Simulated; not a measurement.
Ca$_{3}$Si$_{4}$Ir$_{4}$, a strained cell with displaced atoms

```yaml
crystal:
  lattice:
    - [-3.69294, 3.46537, 3.68329]
    - [3.53437, -3.54494, 3.60429]
    - [3.81742, 3.66942, -3.76286]
  atoms:
    - { symbol: Si, position: [0.63430, 0.63814, 0.63897] }
    - { symbol: Si, position: [0.34648, 0.97296, 0.98949] }
    - { symbol: Si, position: [0.01616, 0.01480, 0.38064] }
    - { symbol: Si, position: [0.98845, 0.37422, 0.99357] }
    - { symbol: Ir, position: [0.26055, 0.27602, 0.25825] }
    - { symbol: Ir, position: [0.72653, 0.01327, 0.00212] }
    - { symbol: Ir, position: [0.01093, 0.00661, 0.72986] }
    - { symbol: Ir, position: [0.99350, 0.71815, 0.01227] }
    - { symbol: Ca, position: [0.00407, 0.51175, 0.49964] }
    - { symbol: Ca, position: [0.50475, 0.00170, 0.50758] }
    - { symbol: Ca, position: [0.51438, 0.51096, 0.99935] }
```

Method: r2SCAN, no spin polarisation; PAW, plane waves to 500 eV, 4×4×4 (shifted by 0, 0.5, 0 steps) mesh, gaussian occupations (width 0.0297 eV), atoms fixed.

Is the cell too large or too small?

The pressure is 13.2 GPa (compression positive), so with the atoms held at these fractions the cell would first expand; the forces are large, so a full relaxation may end otherwise. The principal stresses 5.9, 14.1, 19.5 GPa differ, so its shape would change too.

Which element gives electrons and which takes them?

Bader charges in e: Ca +1.38, Si +0.88 to +1.61, Ir -2.45 to -2.02. In the mean Ca gives up most and Ir takes most.

Metal or insulator?

It is a metal, with about 4.3 states/eV a cell as the mean within 0.25 eV of the Fermi level, mostly Ir d (36 %) and Si p (33 %).

What is the formation energy?

-0.84 eV an atom against the elements' usual phases (free molecules for gases, crystals otherwise, with no correction for O₂ or N₂), so it is bound against them; other compounds may still compete. Relaxing would lower it.

Where is the largest force?

The largest is on Ir8: 3.55 eV/Å, components (1.46, -1.95, 2.59). It makes 165° with the line to a nearest neighbour, Si4 at 2.07 Å, pointing away from it.

Origin: a strained cell with displaced atoms, so it need not be a known compound. Caveats: the k mesh is coarse if the cell is a metal; atoms or cell far from equilibrium.

The run behind this (11 atoms in its input) took 3.7 min (wall time) on 2 threads (processor not recorded). The command was `dft run input.yaml --threads 2 --pin off --max-ram 2560MiB --backend cpu --events-out ev --progress --plain --runs-dir out`. The program was a development build.
